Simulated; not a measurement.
**RbLuSe$_{2}$ from its elements: all-electron against pseudopotential results**

```
CELL_PARAMETERS angstrom
2.08474 1.20362 7.97761
-2.08474 1.20362 7.97761
0.00000 -2.40725 7.97761
ATOMIC_POSITIONS crystal
Rb 0.00000 0.00000 0.00000
Lu 0.50000 0.50000 0.50000
Se 0.23083 0.23083 0.23083
Se 0.76917 0.76917 0.76917
```

The cell comes from a relaxation on PAW files under the same functional, begun from a database entry that needn't be the ground state.

Level of theory: DFT with PBE, scalar-relativistic, in the program; a Γ-centred 7×7×7 k mesh, Fermi–Dirac smearing of 0.02 eV, no spin polarisation. LAPW: all electrons, basis error target 0.5 meV/atom; PAW: frozen-core files, cutoff 420 eV.

The elements are taken as Lu hcp, Rb bcc, Se trigonal Se, each relaxed on PAW files under the same functional and computed by the same method as the compound; zero-point and thermal terms are left out. PBE lacks dispersion, which leaves layered or molecular solids underbound, be they references or the compound itself.

Spin–orbit coupling is left out, which matters for the heavy atoms.

Give the formation energy by each method, with the residual pressure at this cell and the LAPW gap.



```
method  ΔE(formation) (eV/atom)  P at this cell (GPa)  gap (eV)
  LAPW                   -1.680                  0.01      1.99
   PAW                   -1.681                  0.00         –
```

Give the LAPW value for one formula unit in kJ/mol.

-1.680 eV/atom × 4 atoms × 96.485 kJ/(mol·eV) = -648.4 kJ/mol, at zero temperature and without zero-point motion.

Cost: of two timed runs behind this (inputs of 4 atoms), the shorter needed 6.9 s of wall time and the longer 74 s, on 2 threads of Arm Neoverse V2. Launch command: `dft run input.yaml --threads 2 --pin off --max-ram 6144MiB --backend cpu --events-out ev --progress --plain --runs-dir out`. The hosts were shared with other jobs. The program was a development build.
